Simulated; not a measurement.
LuPd3 (AuCu3-type structure)

The computed numbers are results of PBE, scalar-relativistic (no spin polarisation) in a plane-wave PAW code at 420 eV, Γ-centred 8×8×8 mesh, 0.05 eV Gaussian smearing; PAW files: the program's generated set soft_2.

```yaml
crystal:
  lattice:
    - [4.08804, 0.00000, 0.00000]
    - [0.00000, 4.08804, 0.00000]
    - [0.00000, 0.00000, 4.08804]
  atoms:
    - { symbol: Lu, position: [0.00000, 0.00000, 0.00000] }
    - { symbol: Pd, position: [0.00000, 0.50000, 0.50000] }
    - { symbol: Pd, position: [0.50000, 0.50000, 0.00000] }
    - { symbol: Pd, position: [0.50000, 0.00000, 0.50000] }
```

The start was a prototype's sites filled with these elements; the Crystallography Open Database holds the compound in this structure.

The run above is the reference. The same cell was run again with other input settings; several of them aren't fit for production, so the rows show the settings' effect and aren't properties of the material.

| keys changed | outcome | ΔE (meV/atom) | P (GPa) | gap on the mesh (eV) | cell moment (μB) | largest force component (eV/Å) | SCF iterations | rough core-seconds | new warnings |
| --- | --- | --- | --- | --- | --- | --- | --- | --- | --- |
| none (reference) | converged | 0.0 | 0.0 | metal | – | 0.000 | – | – | – |
| hamiltonian.dispersion: "d4"; scf.convergence.dr2_threshold: 1e-11 | converged | – | -3.6 | metal | – | 0.000 | 10 | 7 | – |
| basis.ecutwfc: 420 → "44.1 Ry" | converged | -2.2 | 0.0 | metal | – | 0.000 | 7 | 9 | – |
| hamiltonian.xc: "pbe" → "revpbe" | converged | – | 2.9 | metal | – | 0.000 | 9 | 7 | – |
| hamiltonian.hubbard: {"sites": [{"species": "Pd", "l": "d", "u_eff": 4.0}], "double_counting": "amf"} | converged | – | 0.0 | metal | – | 0.000 | 11 | 14 | filled band counts differ across k points |
| basis.xc_grid: 2 | converged | 0.0 | 0.0 | metal | – | 0.000 | 7 | 8 | – |
| scf.initial_density.chi_scale: 0.1; scf.n_extra_bands: 2 | converged | 0.0 | 0.0 | metal | – | 0.000 | 11 | 8 | – |

ΔE is the energy with the smearing extrapolated to zero. It is left out where the change alters the Hamiltonian or the spin treatment. The varied runs start from atomic densities (corrected by the program's trained start where that serves), with the default search for lower states unless a row changes it.

What happens with these changes: scf.n_extra_bands: 1; basis.ecutwfc: 420 → "450 eV"?

outcome converged, ΔE (meV/atom) -0.8, P (GPa) 0.0, gap on the mesh (eV) metal, largest force component (eV/Å) 0.000, SCF iterations 8, rough core-seconds 7.

What happens with these changes: basis.ecutwfc: 420 → "29.4 Ry"?

outcome converged, ΔE (meV/atom) 0.5, P (GPa) 0.0, gap on the mesh (eV) metal, largest force component (eV/Å) 0.000, SCF iterations 7, rough core-seconds 5, new warnings cutoff below recommended.

The pair part of a dispersion correction pulls inward (a three-body part mostly pushes out), and in metals and ionic crystals with large ions it often overbinds.

1 further run (cut off, refused for memory, with changed atoms or starts, or in doubt) is left out.

Of the reference: No spin–orbit coupling, a notable omission for heavy elements. The relaxed cell is 4 % larger in volume than the cell of this structure in the Crystallography Open Database (16.35 Å³/atom, 1973).
